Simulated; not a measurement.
A generator proposed this cell of SnGe₃O₄.

```
Sn Ge O
1.0
     3.62596    0.00000    0.00000
     0.00000    3.62596    0.00000
     0.00000    0.00000    9.29269
Sn Ge O
1 3 4
Direct
  0.00000 0.00000 0.61769
  0.00000 0.00000 0.11769
  0.50000 0.50000 0.38231
  0.50000 0.50000 0.88231
  0.50000 0.00000 0.00000
  0.50000 0.00000 0.50000
  0.00000 0.50000 0.00000
  0.00000 0.50000 0.50000
```

Method: DFT PBE, scalar-relativistic, plane waves, PAW. Settings: cutoff 420 eV, Γ-centred mesh 6×6×2 on the computed 8-atom cell, Gaussian smearing of 0.10 eV; no spin polarisation.

Energies over the elements count from the elements' standard structures at the same level (O₂ as a molecule), with no fitted energy shifts. The references include grey tin.

Problem. What does a single point on this coarse mesh give?

Solution. The pressure is 3.5 GPa (the mean over three directions, positive in compression), the largest force is 2.40 eV/Å, and the energy is −1.05 eV/atom against the elements. The shortest distance is 2.12 Å.

Problem. Is it a good guess?

Solution. A good one: relaxing gains about 0.04 eV/atom in 12 ionic steps and ends at −1.092 eV/atom on the finer mesh. The symmetry stays P4mm (No. 99). The volume per atom grows by 4.7 %, from 15.3 to 16.0 Å³. The shortest distance goes from 2.12 Å (Ge–O and Sn–O) to 2.10 Å (Ge–O). Conventional cell: a = 3.690 Å, c = 9.393 Å. Around Sn lie 4 O at 2.22 Å; Ge on its first site has 4 O at 2.11 Å; around O on its first site lie 4 Ge at 2.10–2.11 Å and 4 O at 2.61 Å; 3 more sites not described.

The last run used an 8×8×4 mesh (in the run's order of axes) for its 8-atom cell and Gaussian smearing of 0.02 eV. Weakly bound directions are ill-defined at this level, which has no dispersion term. The relaxation can't lower the symmetry of the start, and the grade says only how near the guess is to its own end. Symmetry constrained the relaxation, so the result can be a saddle point. Another cell of SnGe3O4 relaxed alike, in P1, lies 109 meV/atom lower, so this cell isn't the stable form at this level.

Wall time of the runs with 8 atoms in the input, where recorded: PBE single point, 24 s; PBE cell relaxation (3 runs), 3.6 to 16 min each. They ran on one thread of Intel Xeon at 2.5 GHz (Skylake/Cascade Lake). Launch command: `dft run input.yaml --threads 1 --pin off --max-ram 2560MiB --backend cpu --events-out ev --progress --plain --runs-dir out`. Each time covers all that its run computed. The hosts were shared, and the program was a development build.
